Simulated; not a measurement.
The system is AlP.

```
Al P
1.0
     0.00000    2.82125    2.82125
     2.82125    0.00000    2.82125
     2.82125    2.82125    0.00000
Al P
1 1
Direct
  0.50000 0.50000 0.50000
  0.00000 0.00000 0.00000
```

The cell was built by a generator and needn't be a form met in nature.

* Program: an electronic-structure code
* Task: relaxation of cell and atoms
* Functional: revPBE
* Dispersion: D4
* Potentials or basis: built-in PAW
* Cutoff: 420 eV (not typed: the program's choice for these potentials)
* k mesh: 8 × 8 × 8
* Occupations: fermi-dirac, width 0.05 eV
* Spin: no spin polarisation

At the start: volume 22.46 Å³/atom.

Question: How do energy, volume and symmetry change on relaxing?

Answer: It ends after 7 steps and the volume is 15.44 Å³/atom (-31.2 %); space group Fm-3m (No. 225, to 0.05 Å).

The path:
| step | energy change (eV) | largest force (eV/Å) | volume (Å³) |
| --- | --- | --- | --- |
| 1 | 0.0000 | 0.0000 | 44.91 |
| 2 | -0.7128 | 0.0000 | 38.66 |
| 3 | -1.1489 | 0.0000 | 33.01 |
| 4 | -1.1850 | 0.0000 | 29.89 |
| 5 | -1.1972 | 0.0000 | 30.87 |
| 6 | -1.1972 | 0.0000 | 30.89 |
| 7 | -1.1964 | 0.0000 | 30.89 |

Final structure:
```yaml
crystal:
  lattice:
    - [0.00000, 2.49032, 2.49032]
    - [2.49032, 0.00000, 2.49032]
    - [2.49032, 2.49032, 0.00000]
  atoms:
    - { symbol: Al, position: [0.50000, 0.50000, 0.50000] }
    - { symbol: P, position: [0.00000, 0.00000, 0.00000] }
```

Caveat: the volume moved by over 15 %; the plane-wave basis is chosen anew once the cell has moved, so the energies of steps on either side of that aren't comparable; pairwise dispersion overbinds metals, which lowers pressure and volume; the PAW data sets come from PBE, with cores solved anew for the run's functional, which leaves a small shift of forces and pressure.

Run time: the revPBE+D4 cell relaxation behind this (2 atoms in its input) took 3.8 s of wall time on 2 threads of Arm Neoverse V2, with a peak memory of 0.29 GiB. The command was `dft run input.yaml --threads 2 --pin off --max-ram 5632MiB --backend cpu --events-out ev --progress --plain --runs-dir out`. The host was shared, so the time is rough. The program was a development build.
